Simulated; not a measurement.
Free-standing sheet of BiP (a trial structure of the honeycomb type):

```yaml
crystal:
  lattice:
    - [3.83846, 0.00000, 0.00000]
    - [-1.91923, 3.32421, 0.00000]
    - [0.00000, 0.00000, 28.00000]
  periodic: [true, true, false]
  atoms:
    - { symbol: P, position: [0.33333, 0.66667, 0.52656] }
    - { symbol: Bi, position: [0.66667, 0.33333, 0.47344] }
```

Computed with DFT PBE+D3(BJ), scalar-relativistic, plane waves, PAW. Cutoff 420 eV; k points 9×9×1 on the computed 2-atom cell (Γ-centred); Gaussian smearing, width 0.02 eV; no spin polarisation. The sheet is isolated along c (Coulomb cut-off).

Without a field its gap is 1.47 eV.

(1) An external electric field is applied along +c with the atoms held. How do the gap, the energy and the largest force respond?

Spin-orbit coupling is left out, which matters for the bands of heavy elements.

Results:

(1)
```tsv
field (V/Å)	gap	ΔE (meV/cell)	largest force (eV/Å)
-0.20	1.48 eV	-26.5	0.005
+0.10	1.46 eV	8.8	0.001
+0.20	1.46 eV	14.5	0.002
+0.35	1.45 eV	17.4	0.002
```

Cost: 5 timed runs behind this (PBE+D3(BJ) single point; inputs of 2 atoms) needed 13 to 25 s of wall time each (median 16 s), on one thread (processor not recorded). The program was a development build.
